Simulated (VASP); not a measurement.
# Settings for CH₄: anharmonic free energy of a molecule in internal coordinates

CH₄, molecule in box, 5 atoms in the cell. PBE, thermodynamic integration from a harmonic reference in internal coordinates; PAW potentials C, H (PBE set). VASP 6.6.1.

Wanted: anharmonic free energy within 3 meV a molecule.

Temperature (K): 300; Force field (from an earlier run): trained on the fly.

POSCAR:
```
H4C
   1.00000000000000
     8.0000000000000000    0.0000000000000000    0.0000000000000000
     0.0000000000000000    8.0000000000000000    0.0000000000000000
     0.0000000000000000    0.0000000000000000    8.0000000000000000
  C               H
     1     4
Direct
     0.2408439032986823    0.6940181865229179    0.5424045458370891
     0.3223013200490207    0.6134877152609080    0.4670789398256649
     0.1760826010158600    0.6182582744156164    0.6365366265858291
     0.1485594113998035    0.7545420160734457    0.4610726020238297
     0.3164318405247527    0.7897853869731926    0.6049311880399971
```

The series start from Coupling points: 3; Time per coupling point (ps): 10. Each series keeps the choices made before it, and each single choice may use up half of a tolerance.

## Coupling points

| Coupling points | Anharmonic free energy (meV a molecule) |
|---|---|
| 1 | -1.9 |
| 3 | -1.6 |
| 5 | -1.7 |
| 8 (reference) | -1.7 |

## Time per coupling point (ps)

| Time per coupling point (ps) | Anharmonic free energy (meV a molecule) | Time (s) |
|---|---|---|
| 1 | -2.0 | 2.0 |
| 3 | -1.9 | 3.5 |
| 10 | -1.9 | 12 |
| 40 | -1.8 | 41 |
| 150 (reference) | -1.8 | 173 |

## Question

The rows run from the loosest to the tightest. For each series: choose the loosest value from which every tighter one stays within half of the tolerance.

## Answer

- Coupling points: 1
- Time per coupling point (ps): 1

## All choices together

| Input | Anharmonic free energy (meV a molecule) | Time (s) |
|---|---|---|
| chosen settings | -2.0 | 2.0 |
| reference settings throughout | -1.8 | 1306 |

The tolerance is met.

## The input

INCAR:
```
ANDERSEN_PROB = 0.014 ; ENCUT = 400
IBRION = 0 ; ISIF = 2
ISMEAR = 0 ; ISYM = 0
LCHARG = F ; LWAVE = F
MDALGO = 1 ; ML_LMLFF = T
ML_MODE = run ; ML_OUTBLOCK = 10
NSW = 1430 ; NWRITE = 0
POTIM = 0.7 ; PREC = Normal
RANDOM_SEED = 203402 0 0 ; SIGMA = 0.05
TEBEG = 300 ; TILAMBDA = 0.5
```

KPOINTS:
```
k-points
0
Gamma
  1 1 1
```

ICONST:
```
R 1 2 3
R 1 3 3
R 1 4 3
R 1 5 3
A 2 1 3 3
A 2 1 4 3
A 2 1 5 3
A 3 1 4 3
A 3 1 5 3
A 4 1 5 3
```

Commands:
```
cat potpaw_PBE.64/C/POTCAR potpaw_PBE.64/H/POTCAR > POTCAR
cp ../ML_FF ML_FF
cp ../HESSEMAT HESSEMAT
cp ../POSCAR.min POSCAR
mpirun -np 4 vasp_gam > vasp.out
```

Limits: ML_FF is the force field of an earlier training run on this subject; POSCAR.min is its relaxed minimum; HESSEMAT holds the Hessian at that minimum; the nuclei move classically; forces come from a force field fitted to DFT on this subject alone; the box is small, so the result also holds how the molecule's energy changes with its orientation towards its periodic images, which isn't anharmonicity.

The chosen input took VASP 6.6.1 2.0 s on 4 cores (Intel Xeon Platinum 8488C (Sapphire Rapids)), a shared host.
